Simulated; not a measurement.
Input

```yaml
crystal:
  lattice:
    - [0.0, 3.3230904857, 3.3230904857]
    - [3.3230904857, 0.0, 3.3230904857]
    - [3.3230904857, 3.3230904857, 0.0]
  atoms:
    - { symbol: Sb, position: [0.125, 0.125, 0.125] }
    - { symbol: Sb, position: [0.875, 0.875, 0.875] }
hamiltonian:
  xc: lda
  pseudopotentials:
    kind: paw
    paw:
      Sb: "pseudopotentials/Sb.paw"
basis:
  ecutwfc: 420
  fft_grid_basis: typed
kpoints:
  mp_grid: { grid: [8, 8, 8], shift: [0, 0, 0] }
magnetization:
  spin_polarized: false
scf:
  occupations: { method: fermi_dirac, width: 0.1 }
relax:
  max_steps: 60
  f_tol: 0.01
  cell: {}
```

Terminal output

```
Warning: the record states the generating functional pbe (its physics header spells it `PBE`), which answers neither for hamiltonian.xc's functional nor for the lda family's — results may be inconsistent (PPs are generated against a specific XC)
Engine: dft, aarch64-unknown-linux-gnu
Pseudopotentials: kind: paw
Pseudopotential: Sb, paw, valence charge 15, recommended cutoff 420 eV (normal) 
Functional definition: SPW92
  exchange = slater_x
  correlation = pw_c
Crystal: 2 atoms, lattice volume = 73.393 Å³
Basis set: ecut = 420 eV, 1459 PW (Γ)
Bands: 19, of which v1, the nominal top of the filled ones, is band 15 counted from 1 (14 counted from 0)
Symmetry: 48 space group operations
Space group: Fd-3m (ITA 227), of the structure as read, at distance tolerance 4.2e-5 Å
k-points: 29 of 512
Non-local potential: Sb, projectors of the file, l = 0: 2, l = 1: 2, l = 2: 2, l = 3: 2
PAW form: soft (Blöchl's): semilocal exchange-correlation on the pseudo side does not see the compensation charge
PAW frozen core: Sb, regenerated for the run's functional, and the local potential with it (the file was generated under x = pbe(κ = 0.804, μ = 0.2195149727645171), c = pbe(β = 0.06672455060314922))
PAW one-centre angular grid: Sb, 590 points (default); XC on 64 Gauss nodes
Initial density: superposition of atomic densities (neutral atoms: chi_scale 0, normalization atom), corrected by the library's trained network
Initial wavefunctions: pseudopotential atomic-orbital guess
Functional: x = slater, c = lda
SCF iter   1: F=—  HF=-12670.765637 eV  |F-HF|=—  |Δ(HF+E_count)|=         —  Δρ=6.20e-3  dr2=1.11e-2  ethr=1.77e-3  ⟨swp⟩=6.4  Hψ=3054  notcnv=0
SCF iter   2: F=—  HF=-12670.762326 eV  |F-HF|=—  |Δ(HF+E_count)|=   3.31e-3  Δρ=1.96e-3  dr2=2.27e-3  ethr=3.69e-5  ⟨swp⟩=2.1  Hψ=1138  notcnv=0
SCF iter   3: F=—  HF=-12670.760857 eV  |F-HF|=—  |Δ(HF+E_count)|=   1.47e-3  Δρ=5.58e-4  dr2=1.38e-4  ethr=7.56e-6  ⟨swp⟩=2.0  Hψ=993  notcnv=0
SCF iter   4: F=—  HF=-12670.760809 eV  |F-HF|=—  |Δ(HF+E_count)|=   4.89e-5  Δρ=8.80e-5  dr2=1.12e-5  ethr=4.58e-7  ⟨swp⟩=2.0  Hψ=851  notcnv=0
SCF iter   5: F=—  HF=-12670.760804 eV  |F-HF|=—  |Δ(HF+E_count)|=   4.09e-6  Δρ=1.24e-5  dr2=2.63e-7  ethr=3.74e-8  ⟨swp⟩=2.0  Hψ=709  notcnv=0
SCF iter   6: F=-12670.760804 eV  HF=-12670.760804 eV  |F-HF|=1.56e-10  |Δ(HF+E_count)|=   2.14e-8  Δρ=1.57e-6  dr2=1.88e-9  ethr=3.33e-10  ⟨swp⟩=5.0  Hψ=1810  notcnv=0
SCF 1 converged in 6 iterations: F = -12670.760804 eV  dr2 = 1.88e-9
relax step   1: F+E_penalty+E_count = -12670.76080446 eV  Δ(F+E_penalty+E_count) = +0.000e0 eV  max|allowed force component| = 7.401e-17 eV/Å  Δτ_max = 0.0000 Å  P = +3.384 GPa  Ω = 73.393 Å³  (6 SCF iters, dr2 threshold 1.00e-7 eV, accepted)
Crystal: 2 atoms, lattice volume = 82.812 Å³
...
Initial wavefunctions: pseudopotential atomic-orbital guess (no wavefunctions were taken with the density)
iter 1 solved again at ethr=2.29e-7 eV; its pass at ethr=3.10e-3 eV (dr2=6.88e-5 eV) is discarded
SCF iter   1: F=—  HF=-12670.819962 eV  |F-HF|=—  |Δ(HF+E_count)|=         —  Δρ=6.31e-5  dr2=4.30e-7  ethr=2.29e-7  ⟨swp⟩=2.9  Hψ=4259  notcnv=0
SCF iter   2: F=—  HF=-12670.819962 eV  |F-HF|=—  |Δ(HF+E_count)|=   3.72e-7  Δρ=9.82e-6  dr2=3.89e-8  ethr=1.43e-9  ⟨swp⟩=2.0  Hψ=961  notcnv=0
SCF iter   3: F=—  HF=-12670.819962 eV  |F-HF|=—  |Δ(HF+E_count)|=   2.10e-8  Δρ=2.67e-6  dr2=3.55e-9  ethr=1.30e-10  ⟨swp⟩=2.0  Hψ=996  notcnv=0
SCF iter   4: F=—  HF=-12670.819962 eV  |F-HF|=—  |Δ(HF+E_count)|=   2.47e-9  Δρ=3.39e-7  dr2=7.04e-11  ethr=1.18e-11  ⟨swp⟩=2.0  Hψ=998  notcnv=0
SCF iter   5: F=-12670.819962 eV  HF=-12670.819962 eV  |F-HF|=3.64e-12  |Δ(HF+E_count)|=  2.55e-11  Δρ=6.32e-8  dr2=4.25e-12  ethr=1.00e-12  ⟨swp⟩=6.0  Hψ=2542  notcnv=0
SCF 5 converged in 5 iterations: F = -12670.819962 eV  dr2 = 4.25e-12
relax step   5: F+E_penalty+E_count = -12670.81996232 eV  Δ(F+E_penalty+E_count) = -8.876e-4 eV  max|allowed force component| = 4.996e-16 eV/Å  Δτ_max = 0.0000 Å  P = -0.018 GPa  Ω = 79.410 Å³  stress off target by 1.81e-2 GPa  SCF on the basis re-selected at this cell (its energy is not comparable with the rows above)  (5 SCF iters)
basis re-selected at this cell: Δ(F+E_penalty+E_count) = -8.876e-4 eV, ΔP = -0.009 GPa vs the last step (what re-selecting the basis moved, of the pressure what is left beyond the Pulay correction that the steps carried, after the strain that the cell walked since its last selection, with what the two solves' SCF thresholds leave and, on support functions, any second-order correction that the steps lacked; it is no measure of the basis error at this ecutwfc). The dense FFT grid was sized anew with the basis: this SCF ran on 36×36×36 points, the steps before it on 32×32×32, so part of this shift can come from that change (see relax.cell in the input reference). This SCF's stress stands 1.81e-2 GPa from its target on what of the cell is left free (relax.cell.stress_tol is 5.00e-2 GPa) and its largest allowed force component is 5.00e-16 eV/Å (relax.f_tol is 1.00e-2 eV/Å): within both
SCF converged after 5 iterations
Free energy (F): -12670.819962 eV
Harris-Foulkes:  -12670.819962 eV  (|F-HF|=3.64e-12)
Internal energy: -12670.763008 eV  (E = F + TS)
E sigma→0 (E₀):  -12670.791485 eV
Entropy (-TS):   -0.056954 eV (-28.477 meV/atom)
Fermi energy:    6.339111 eV
--- Per-component energies (eV) ---
  E_band       = -443.121309
  E_kinetic    = 415.948355
  E_local      = -3860.461604  (includes V_loc(G=0)·N_el)
  E_nonlocal   = 731.535401
  E_hartree    = 1725.551154
  E_xc         = -274.974693
  E_vxc        = -193.563577  (∫ρ·V_xc dr)
  E_paw        = -8851.558256  (= ΣΔE_a)
  E_vpaw       = -987.682167  (= ΣTr[D̂ρ^β])
  E_aug_tail   = -0.000004  (compensation charges beyond the density's cutoff)
  E_ewald      = -2557.921007
  E_core_change = 1.117647  (= ΣΔE_core)
  E_smearing   = -0.056954  (= −TS)
  E_closure    = 0.000000  (closes the sum)
  Σ components = -12670.819962   (vs F -12670.819962, Δ=0.00e0)
--- Forces (eV/Å), atoms counted from 1 ---
  atom   1  Sb     0.00000000     0.00000000     0.00000000
  atom   2  Sb    -0.00000000    -0.00000000    -0.00000000
  max |Σ_I F_I| component: 1.39e-16 eV/Å
--- Stress (GPa, compression-positive) ---
       -0.018135      -0.000000      -0.000000
        0.000000      -0.018135      -0.000000
       -0.000000      -0.000000      -0.018135
  P = ⅓ Tr σ = -0.0181 GPa (-0.181 kbar)
--- Relaxed structure (4 steps of the walk, 4 accepted, 1 SCFs on fresh bases) ---
  F+E_penalty+E_count = -12670.81996232 eV   max|allowed force component| = 4.996e-16 eV/Å   (the final SCF, on the basis selected at the relaxed cell)
  cell:  # Å, volume = 79.4097 Å³
    - [-7.515673735769834e-34, 3.411519730941794, 3.411519730941794]
    - [3.411519730941794, -7.0698287083937906e-34, 3.411519730941794]
    - [3.411519730941794, 3.411519730941794, -2.4839938660365997e-34]
  atoms:
    - { symbol: Sb, position: [0.125, 0.125, 0.125] }
    - { symbol: Sb, position: [0.875, 0.875, 0.875] }
```

Command:

```sh
dft run input.yaml --threads 2 --pin off --max-ram 5120MiB --backend cpu --events-out ev --progress --plain --runs-dir out
```

On 2 threads of Arm Neoverse V2 (shared host) this took about 4.5 s of wall time and 8.5 s of CPU time.
